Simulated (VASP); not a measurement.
The system is SiS5.

```
Si S
1.0
     5.91166    0.00000    0.00000
    -2.95583    5.11965    0.00000
     0.00000    0.00000    4.70256
Si S
1 5
Direct
  0.00000 0.00000 0.00000
  0.33333 0.66667 0.00000
  0.66667 0.33333 0.00000
  0.50000 0.00000 0.50000
  0.50000 0.50000 0.50000
  0.00000 0.50000 0.50000
```

The cell was built by a generator and needn't be a form met in nature.

The cell isn't the ideal one: species swapped into the LaNi5 type (P6/mmm, No. 191).

| Quantity | Value |
| --- | --- |
| Program | VASP 6.6.1 |
| Task | relaxation of cell and atoms |
| Functional | PBE |
| Potentials or basis | VASP PAW PBE potentials, release 64 (Si, S) |
| Cutoff | 600 eV |
| k mesh | 3 × 3 × 4 |
| Occupations | gaussian, width 0.1 eV |
| Spin | no spin polarisation |

At the start: pressure -10.3 GPa; volume 23.72 Å³/atom.

Question: Where does the relaxation end?

Answer: Over 8 steps the energy falls by 281.3 meV/atom and the volume is 17.87 Å³/atom (-24.7 %); space group P6/mmm (No. 191, to 0.05 Å).

Step by step:
```
step  energy change (eV)  largest force (eV/Å)  pressure (GPa)  volume (Å³)
   1              0.0000                0.0000          -10.31       142.33
   2             -1.4945                0.0000           -3.60       113.12
   3             -1.6036                0.0000            0.03       106.06
   4             -1.6053                0.0000            0.59       105.16
   5             -1.6710                0.0000            1.00       105.00
   6             -1.6784                0.0000            1.31       104.91
   7             -1.6879                0.0000           -0.15       107.43
   8             -1.6879                0.0000           -0.05       107.24
```

Final structure:
```
CELL_PARAMETERS angstrom
5.55636 0.00000 0.00000
-2.77818 4.81195 0.00000
0.00000 0.00000 4.01100
ATOMIC_POSITIONS crystal
Si 0.00000 0.00000 0.00000
S 0.33333 0.66667 0.00000
S 0.66667 0.33333 0.00000
S 0.50000 0.00000 0.50000
S 0.50000 0.50000 0.50000
S 0.00000 0.50000 0.50000
```

Caveat: the k mesh is coarse (spacing up to 0.41 Å⁻¹), so the values aren't converged; the volume moved by over 15 % at a fixed basis, so the end points are rough.

Run time: the PBE cell relaxation behind this (6 atoms in its input) took 3 min (wall time) on one MPI rank of Intel Xeon Platinum 8559C (Emerald Rapids). Command: `mpirun -np 1 vasp_std > vasp.out`. The host was shared with other jobs, which can slow a run.
